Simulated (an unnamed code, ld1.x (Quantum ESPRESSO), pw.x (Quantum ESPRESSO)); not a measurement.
# Equation-of-state test of one TM potential (B)

```
Element                 : B
Generator               : ld1.x (Quantum ESPRESSO) 7.5
Type                    : norm-conserving Troullier–Martins (Kleinman–Bylander form)
Functional              : PBEsol
Relativity              : scalar-relativistic
Frozen core             : [He]
Valence charge          : 3
Reference configuration : 2s1 2p2
Partial waves           : 2s (bound): rc 0.95 bohr; 2p (bound): rc 2.60 bohr
Local potential         : the p channel
Core correction         : Bessel-smoothed model core inside 0.95 bohr
```

Atomic tests: cutoffs needed: 60 Ry and 140 Ry (the cutoffs (Ry, on a coarse ladder) from which the occupation-weighted sum of valence levels, in a spherical-Bessel basis at the reference potential, stays within 10 and 1 mRy of its value at 400 Ry); ghost test: no extra level below or beside the all-electron valence levels (s, p, d, f tested) (spherical-Bessel basis up to 400 Ry, 20 bohr box); largest excitation error: +284 meV (all-electron minus pseudo) for 2s1 2p0, out of 7 test configurations.

Crystal test: fcc B in pw.x 7.5, no spin, 18³ k-points, Fermi–Dirac smearing 0.01 Ry, cutoffs 170/680 Ry. The lattice is a test structure that the element need not adopt, and mesh and smearing are coarse.

pw.x input:

```
&control
  calculation='scf', prefix='x', pseudo_dir='./', outdir='./tmp', tstress=.true., disk_io='low'
/
&system
  ibrav=0, nat=1, ntyp=1, ecutwfc=170, ecutrho=680, nbnd=8,
  occupations='smearing', smearing='fd', degauss=0.01
/
&electrons
  conv_thr=1e-09, mixing_beta=0.4, electron_maxstep=70
/
ATOMIC_SPECIES
B 1.0 B.UPF
CELL_PARAMETERS angstrom
  0.00000000 1.42898750 1.42898750
  1.42898750 0.00000000 1.42898750
  1.42898750 1.42898750 0.00000000
ATOMIC_POSITIONS crystal
B 0.0000 0.0000 0.0000
K_POINTS automatic
18 18 18 0 0 0
```

```bash
pw.x < B.scf.in > B.scf.out
```

**Question.** How does the run end?

**Answer.** It converges; the pressure is 67.05 GPa against -0.51 GPa from all-electron LAPW. The largest radius (2.60 bohr) exceeds half the bond length (1.91 bohr), so the spheres overlap, which is one possible source of error among others. This is a poor potential for the solid. The log shows:

```
Message from routine setup:
     using ibrav=0 with symmetry is DISCOURAGED, use correct ibrav instead
     lattice parameter (alat)  =       3.8189  a.u.
     unit-cell volume          =      39.3833 (a.u.)^3
     number of electrons       =         3.00
     number of Kohn-Sham states=            8
     kinetic-energy cutoff     =     170.0000  Ry
     charge density cutoff     =     680.0000  Ry
     scf convergence threshold =      1.0E-09
     Exchange-correlation= PBESOL
     number of k points=   195  Fermi-Dirac smearing, width (Ry)=  0.0100
     iteration #  1     ecut=   170.00 Ry     beta= 0.40
     total energy              =      -5.92625504 Ry
     estimated scf accuracy    <       0.00227298 Ry
     iteration #  2     ecut=   170.00 Ry     beta= 0.40
     total energy              =      -5.92616300 Ry
     estimated scf accuracy    <       0.00079299 Ry
     iteration #  3     ecut=   170.00 Ry     beta= 0.40
     total energy              =      -5.92616773 Ry
     estimated scf accuracy    <       0.00000036 Ry
     iteration #  4     ecut=   170.00 Ry     beta= 0.40
     total energy              =      -5.92616775 Ry
     estimated scf accuracy    <       0.00000005 Ry
     iteration #  5     ecut=   170.00 Ry     beta= 0.40
     the Fermi energy is    15.2404 ev
!    total energy              =      -5.92616775 Ry
     estimated scf accuracy    <          3.1E-11 Ry
     smearing contrib. (-TS)   =      -0.00090908 Ry
     The total energy is F=E-TS. E is the sum of the following terms:
     one-electron contribution =       4.43800118 Ry
     hartree contribution      =       0.01893799 Ry
     xc contribution           =      -2.74187884 Ry
     ewald contribution        =      -7.64031901 Ry
     convergence has been achieved in   5 iterations
          total   stress  (Ry/bohr**3)                   (kbar)     P=      670.48
```

Run time: one of the runs behind this took 0.84 s of wall time on one thread of Arm Neoverse V1. The machine was shared, so the time is rough.
